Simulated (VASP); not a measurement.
# SiGe7 (P-43m) in VASP: notebook

One crystal, SiGe7, is run at these levels: PBEsol; tasks: phonons, dielectric tensor.

Program: VASP 6.6.1. These are calculated values, not measurements. Logs are shortened: lines on timing, memory, paths and dates and some standing lists are left out, and cuts for length are marked.

## (1) Starting point

It takes space group P-43m (No. 215, cubic). The conventional cell has a = 5.639 Å, b = 5.639 Å, c = 5.639 Å, α = 90.00°, β = 90.00°, γ = 90.00°. Around Si (site symmetry -43m) lie 4 Ge at 2.41 Å. Ge (site symmetry -42m) is surrounded by 4 Ge at 2.45 Å. Ge (site symmetry 3m) is surrounded by 1 Si at 2.41 Å and 3 Ge at 2.45 Å.

The cell was built by a generator and needn't be a form met in nature.

## (2) Phonons, PBEsol

POSCAR reads:

```
SiGe7
1.0
    5.6385964955      0.0000000000      0.0000000000
    0.0000000000     -5.6385964955      0.0000000000
    0.0000000000      0.0000000000     -5.6385964955
  Si              Ge
     1     7
Direct
     0.0000000000000000    0.5000000000000000    0.5000000000000000
     0.5000000000000000    0.0000000000000000    0.5000000000000000
     0.5000000000000000    0.5000000000000000    0.0000000000000000
     0.0000000000000000    0.0000000000000000    0.0000000000000000
     0.2470874190894747    0.2529125809105253    0.2529125809105253
     0.7529125809105253    0.7470874190894747    0.2529125809105253
     0.7529125809105253    0.2529125809105253    0.7470874190894747
     0.2470874190894747    0.7470874190894747    0.7470874190894747
```

INCAR.step1 reads:

```
SYSTEM = SiGe7
  PREC = Accurate
  ENCUT = 600
  EDIFF = 1E-8
  ISMEAR = 0
  SIGMA = 0.03
  LREAL = .FALSE.
  LASPH = .TRUE.
  NELM = 80
  ALGO = Fast
  ISIF = 3
  LWAVE = .FALSE.
  LCHARG = .FALSE.
  GGA = PS
  KPAR = 2
  IBRION = 2
  NSW = 40
  EDIFFG = -0.002
```

INCAR.step2 reads:

```
SYSTEM = SiGe7
  PREC = Accurate
  ENCUT = 600
  EDIFF = 1E-8
  ISMEAR = 0
  SIGMA = 0.03
  LREAL = .FALSE.
  LASPH = .TRUE.
  NELM = 80
  ALGO = Fast
  ISIF = 2
  LWAVE = .FALSE.
  LCHARG = .FALSE.
  GGA = PS
  KPAR = 2
  IBRION = 6
  NFREE = 2
  POTIM = 0.015
  NSW = 1
```

KPOINTS reads:

```
regular mesh
0
G
  4 4 4
  0 0 0
```

Potentials or basis: VASP PAW PBE potentials, release 64 (Si, Ge_d).

Started as:

```bash
$ cat potpaw_PBE.64/Si/POTCAR potpaw_PBE.64/Ge_d/POTCAR > POTCAR
$ cp INCAR.step1 INCAR
$ mpirun -np 2 vasp_std > vasp.out
$ cp CONTCAR POSCAR
$ cp INCAR.step2 INCAR
$ mpirun -np 2 vasp_std > vasp.out
```

OUTCAR:

```text
SYSTEM = SiGe7
   PREC = Accurate
   ENCUT = 600
   EDIFF = 1E-8
   ISMEAR = 0
   LREAL = .FALSE.
   LASPH = .TRUE.
   NELM = 80
   ISIF = 2
   GGA = PS
   IBRION = 6
   NFREE = 2
   POTIM = 0.015
   NSW = 1

 ion  position               nearest neighbor table
   1  0.000  0.500  0.500-   5 2.41   6 2.41   7 2.41   8 2.41
   2  0.500  0.000  0.500-   5 2.45   6 2.45   7 2.45   8 2.45
   3  0.500  0.500  0.000-   5 2.45   6 2.45   7 2.45   8 2.45
   4  0.000  0.000  0.000-   5 2.45   6 2.45   7 2.45   8 2.45
   5  0.247  0.253  0.253-   1 2.41   2 2.45   3 2.45   4 2.45
   6  0.753  0.747  0.253-   1 2.41   2 2.45   3 2.45   4 2.45
   7  0.753  0.253  0.747-   1 2.41   2 2.45   3 2.45   4 2.45
   8  0.247  0.747  0.747-   1 2.41   2 2.45   3 2.45   4 2.45

  LATTYP: Found a simple cubic cell.
 ALAT       =     5.6358740400

  Lattice vectors:

 A1 = (   5.6358740400,   0.0000000000,   0.0000000000)
 A2 = (   0.0000000000,  -5.6358740400,   0.0000000000)
 A3 = (   0.0000000000,   0.0000000000,  -5.6358740400)

Analysis of symmetry for initial positions (statically):
=====================================================================
 Subroutine PRICEL returns:
 Original cell was already a primitive cell.

 Routine SETGRP: Setting up the symmetry group for a
 simple cubic supercell.

 Subroutine GETGRP returns: Found 24 space group operations
 (whereof  8 operations were pure point group operations)
 out of a pool of 48 trial point group operations.

The static configuration has the point symmetry D_2d.
 The point group associated with its full space group is T_d .

Analysis of symmetry for dynamics (positions and initial velocities):
=====================================================================
 Subroutine PRICEL returns:
 Original cell was already a primitive cell.

 Routine SETGRP: Setting up the symmetry group for a
 simple cubic supercell.

 Subroutine GETGRP returns: Found 24 space group operations
 (whereof  8 operations were pure point group operations)
 out of a pool of 48 trial point group operations.

The dynamic configuration has the point symmetry D_2d.
 The point group associated with its full space group is T_d .

 Subroutine INISYM returns: Found 24 space group operations
 (whereof  8 operations are pure point group operations),
 and found     1 'primitive' translations

----------------------------------------------------------------------------------------

                                     Primitive cell

  volume of cell :     179.0127

  direct lattice vectors                    reciprocal lattice vectors
     5.635874040  0.000000000  0.000000000     0.177434768  0.000000000  0.000000000
     0.000000000 -5.635874040  0.000000000     0.000000000 -0.177434768  0.000000000
     0.000000000  0.000000000 -5.635874040     0.000000000  0.000000000 -0.177434768

  length of vectors
     5.635874040  5.635874040  5.635874040     0.177434768  0.177434768  0.177434768

  position of ions in fractional coordinates (direct lattice)
     0.000000000  0.500000000  0.500000000
     0.500000000  0.000000000  0.500000000
     0.500000000  0.500000000  0.000000000
     0.000000000  0.000000000  0.000000000
     0.247059613  0.252940387  0.252940387
     0.752940387  0.747059613  0.252940387
     0.752940387  0.252940387  0.747059613
     0.247059613  0.747059613  0.747059613

  ion indices of the primitive-cell ions
   primitive index   ion index
                 1           1
                 2           2
                 3           3
                 4           4
                 5           5
                 6           6
                 7           7
                 8           8

----------------------------------------------------------------------------------------

 KPOINTS: regular mesh

Automatic generation of k-mesh.
 Grid dimensions read from file:
 generate k-points for:    4    4    4

 Generating k-lattice:

  Cartesian coordinates                     Fractional coordinates (reciprocal lattice)
     0.044358692  0.000000000  0.000000000     0.250000000  0.000000000  0.000000000
     0.000000000 -0.044358692  0.000000000     0.000000000  0.250000000  0.000000000
     0.000000000  0.000000000 -0.044358692     0.000000000  0.000000000  0.250000000

  Length of vectors
     0.044358692  0.044358692  0.044358692

  Shift w.r.t. Gamma in fractional coordinates (k-lattice)
     0.000000000  0.000000000  0.000000000

 Subroutine IBZKPT returns following result:
 ===========================================

 Found     10 irreducible k-points:

 Following reciprocal coordinates:
            Coordinates               Weight
  0.000000  0.000000  0.000000      1.000000
  0.250000  0.000000  0.000000      6.000000
  0.500000  0.000000  0.000000      3.000000
  0.250000  0.250000  0.000000     12.000000
  0.500000  0.250000  0.000000     12.000000
  0.500000  0.500000  0.000000      3.000000
  0.250000  0.250000  0.250000      8.000000
  0.500000  0.250000  0.250000     12.000000
  0.500000  0.500000  0.250000      6.000000
  0.500000  0.500000  0.500000      1.000000
   k-points           NKPTS =     10   k-points in BZ     NKDIM =     10   number of bands    NBANDS=     61
   number of dos      NEDOS =    301   number of ions     NIONS =      8
   total plane-waves  NPLWV = 110592
   dimension x,y,z NGX =    48 NGY =   48 NGZ =   48
   dimension x,y,z NGXF=    96 NGYF=   96 NGZF=   96
   ions per type =               1   7
   NGX,Y,Z   is equivalent  to a cutoff of  14.16, 14.16, 14.16 a.u.
   NGXF,Y,Z  is equivalent  to a cutoff of  28.32, 28.32, 28.32 a.u.
 SYSTEM =  SiGe7
   PREC   = accura    normal or accurate (medium, high low for compatibility)
   ISTART =      0    job   : 0-new  1-cont  2-samecut
   ICHARG =      2    charge: 1-file 2-atom 10-const
   ISPIN  =      1    spin polarized calculation?
   LNONCOLLINEAR =      F non collinear calculations
   LSORBIT =      F    spin-orbit coupling
   LASPH  =      T    aspherical Exc in radial PAW
   ENCUT  =  600.0 eV  44.10 Ry    6.64 a.u.  11.26 11.26 11.26*2*pi/ulx,y,z
   NELM   =     80;   NELMIN=  2; NELMDL=  0     # of ELM steps
   EDIFF  = 0.1E-07   stopping-criterion for ELM
   LREAL  =      F    real-space projection
   EDIFFG = 0.1E-06   stopping-criterion for IOM
   NSW    =    133    number of steps for IOM
   IBRION =      6    ionic relax: 0-MD 1-quasi-New 2-CG
   NFREE  =      2    steps in history (QN), initial steepest desc. (CG)
   ISIF   =      2    stress and relaxation
   ISYM   =      2    0-nonsym 1-usesym 2-fastsym
   POTIM  = 0.0150    time-step for ionic-motion
   TEBEG  =    0.0;   TEEND  =   0.0 temperature during run
   PSTRESS=    0.0 pullay stress
   NELECT =     102.0000    total number of electrons
   NUPDOWN=      -1.0000    fix difference up-down
   EMIN   =  10.00;   EMAX   =-10.00  energy-range for DOS
   EFERMI =   0.00;   METHOD = LEGACY
   ISMEAR =     0;   SIGMA  =   0.03  broadening in eV -4-tet -1-fermi 0-gaus
   EFERMI_NEDOS =   21; number of points for ismear=-14 and -15
   IALGO  =     68    algorithm
   IMIX   =      4    mixing-type and parameters
     AMIX     =   0.40;   BMIX     =  1.00
     AMIX_MAG =   1.60;   BMIX_MAG =  1.00
  volume/ion in A,a.u.               =      22.38       151.00
  Fermi-wavevector in a.u.,A,eV,Ry     =   1.357210  2.564754 25.062177  1.842018
  Thomas-Fermi vector in A             =   2.484147
   LORBIT       =      0    0 simple, 1 ext, 2 COOP (PROOUT), +10 PAW based schemes
   GGA     = PS    functional components
   LHFCALC =     F    Hartree Fock is set to
   AEXX    =    0.0000 exact exchange contribution
   IVDW    =     0    specifies the selected vdW correction
   LEPSILON=     F    determine dielectric tensor
   LRPA    =     F    only Hartree local field effects (RPA)
 finite differences with symmetry
 non-spin polarized calculation
 RMM-DIIS sequential band-by-band and
 Gauss-broadening in eV      SIGMA  =   0.03
  energy-cutoff  :      600.00
  volume of cell :      179.01
 maximum number of plane-waves:      6031
 NGX is ok and might be reduce to    48
   NGX = 23   NGY = 23   NGZ = 23

--------------------------------------- Ionic step        1  -------------------------------------------

 number of electron     101.9999971 magnetization

 Free energy of the ion-electron system (eV)
  ---------------------------------------------------
  ext. energy  EPLUGINS =         0.00000000
  ---------------------------------------------------
  free energy    TOTEN  =       -40.21448783 eV

  energy without entropy =      -40.21448743  energy(sigma->0) =      -40.21448763

------------------------ aborting loop because EDIFF is reached ----------------------------------------

  FORCE on cell =-STRESS in cart. coord.  units (eV):
  Direction    XX          YY          ZZ          XY          YZ          ZX
  --------------------------------------------------------------------------------------
  -------------------------------------------------------------------------------------
  Total       -0.0095648     -0.0095648     -0.0095648      0.0000000      0.0000000      0.0000000
  in kB       -0.0856060     -0.0856060     -0.0856060      0.0000000      0.0000000      0.0000000
  external PRESSURE =      -0.0856060 kB  Pullay stress =       0.0000000 kB
[... 321 lines left out ...]
  energy  without entropy=      -40.2131834507  energy(sigma->0) =      -40.21318401

--------------------------------------- Ionic step        9  -------------------------------------------

 number of electron     101.9999973 magnetization

 Free energy of the ion-electron system (eV)
  ---------------------------------------------------
  ext. energy  EPLUGINS =         0.00000000
  ---------------------------------------------------
  free energy    TOTEN  =       -40.21319382 eV

  energy without entropy =      -40.21319232  energy(sigma->0) =      -40.21319307

 E-fermi :   5.0162     XC(G=0): -10.0513

 val. band max:        4.9432966920   @ k =   0.0000   0.0000   0.0000
 cond. band min:       5.0906341116   @ k =   0.5000   0.5000   0.5000
 fundamental gap:      0.1473374196
 Fermi energy:         5.0162052059

 k-point     1 :       0.0000    0.0000    0.0000
  band No.  band energies     occupation
      1     -19.7872      2.00000
      2     -19.7865      2.00000
      3     -19.7820      2.00000
      4     -19.7741      2.00000
      5     -19.7680      2.00000
      6     -19.7668      2.00000
[... 1560 lines left out ...]
  FREE ENERGIE OF THE ION-ELECTRON SYSTEM (eV)
  ---------------------------------------------------
  free  energy   TOTEN  =       -40.2131938224 eV

  energy  without entropy=      -40.2131923217  energy(sigma->0) =      -40.21319307

 INTERNAL STRAIN TENSORS FROM DISPLACED ATOMS
 ============================================

 INTERNAL STRAIN TENSOR FOR ION    1 for displacements in x,y,z  (eV/Angst):
          X           Y           Z          XY          YZ          ZX
  --------------------------------------------------------------------------------
  x    -0.00000     0.00000     0.00000     0.00000     8.06668     0.00000
  y     0.00000    -0.00000     0.00000     0.00000     0.00000     8.06668
  z     0.00000     0.00000     0.00000     8.06668     0.00000     0.00000

 INTERNAL STRAIN TENSOR FOR ION    8 for displacements in x,y,z  (eV/Angst):
          X           Y           Z          XY          YZ          ZX
  --------------------------------------------------------------------------------
  x     0.26803    -0.10455    -0.10455     0.01044    -8.41402     0.01044
  y     0.10455    -0.26803     0.10455    -0.01044     0.01044    -8.41402
  z     0.10455     0.10455    -0.26803    -8.41402     0.01044    -0.01044

 Eigenvectors and eigenvalues of the dynamical matrix
 ----------------------------------------------------

   1 f  =   11.359344 THz    71.372861 2PiTHz  378.906918 cm-1    46.978449 meV
             X         Y         Z           dx          dy          dz
      0.000000 -2.817937 -2.817937     0.396492   -0.396492   -0.683542
      2.817937  0.000000 -2.817937     0.015400   -0.015400   -0.067330
      2.817937 -2.817937  0.000000     0.015400   -0.039055   -0.026548
      0.000000  0.000000  0.000000     0.039055   -0.015400   -0.026548
      1.392397 -1.425540 -1.425540     0.045909    0.112383    0.136445
      4.243477 -4.210334 -1.425540    -0.112383   -0.045909    0.136445
      4.243477 -1.425540 -4.210334    -0.045909    0.045909    0.044627
      1.392397 -4.210334 -4.210334    -0.204200    0.204200    0.228263
[... 243 lines left out ...]
  24 f/i=    0.017665 THz     0.110993 2PiTHz    0.589246 cm-1     0.073057 meV
             X         Y         Z           dx          dy          dz
      0.000000 -2.817937 -2.817937    -0.212726   -0.077631    0.003612
      2.817937  0.000000 -2.817937    -0.345562   -0.126107    0.005925
      2.817937 -2.817937  0.000000    -0.345562   -0.127338    0.005868
      0.000000  0.000000  0.000000    -0.348936   -0.126107    0.005868
      1.392397 -1.425540 -1.425540    -0.344500   -0.124229    0.008236
      4.243477 -4.210334 -1.425540    -0.344441   -0.124170    0.003484
      4.243477 -1.425540 -4.210334    -0.345770   -0.127652    0.006966
      1.392397 -4.210334 -4.210334    -0.345711   -0.127711    0.004754

 ELASTIC MODULI CONTR FROM IONIC RELAXATION (kBar)
 Direction    XX          YY          ZZ          XY          YZ          ZX
 --------------------------------------------------------------------------------
 XX          -0.2316      0.1115      0.1115      0.0000     -0.0000      0.0000
 YY           0.1115     -0.2316      0.1115      0.0000     -0.0000      0.0000
 ZZ           0.1115      0.1115     -0.2316      0.0000      0.0000     -0.0000
 XY           0.0000      0.0000      0.0000   -220.2712     -0.0000      0.0000
 YZ          -0.0000     -0.0000      0.0000     -0.0000   -220.2712     -0.0000
 ZX           0.0000      0.0000     -0.0000      0.0000     -0.0000   -220.2712
 --------------------------------------------------------------------------------
```

Run time: 13 min. Hardware: 2 MPI ranks of Intel Xeon 6975P-C (Granite Rapids), shared host; peak memory 0.69 GiB.

Results:

- Relaxed volume: 22.38 Å³/atom
- Relaxed cell: a = 5.636 Å, b = 5.636 Å, c = 5.636 Å, α = 90.00°, β = 90.00°, γ = 90.00°
- Space group after relaxing (to 0.05 Å): P-43m (No. 215)
- Highest phonon frequency at Γ, LO-TO splitting left out: 379 cm⁻¹

Final structure:
```xyz
8
Lattice="5.6359 0.0000 0.0000 0.0000 -5.6359 0.0000 0.0000 0.0000 -5.6359" Properties=species:S:1:pos:R:3 pbc="T T T"
Si    0.0000   -2.8179   -2.8179
Ge    2.8179    0.0000   -2.8179
Ge    2.8179   -2.8179   -5.6359
Ge    0.0000   -5.6359   -5.6359
Ge    1.3924   -1.4255   -1.4255
Ge    4.2435   -4.2103   -1.4255
Ge    4.2435   -1.4255   -4.2103
Ge    1.3924   -4.2103   -4.2103
```

Phonon frequencies in cm⁻¹ (negative: imaginary):
```csv
q point,frequencies
"(0.000, 0.000, 0.000)",-1 -1 -1 70 70 70 83 83 83 233 233 233 244 244 244 265 265 265 281 281 281 379 379 379
```

Caveat: the PAW data sets were made with another functional, which shifts forces and pressure a little.

(Continued in part 2 of 2.)
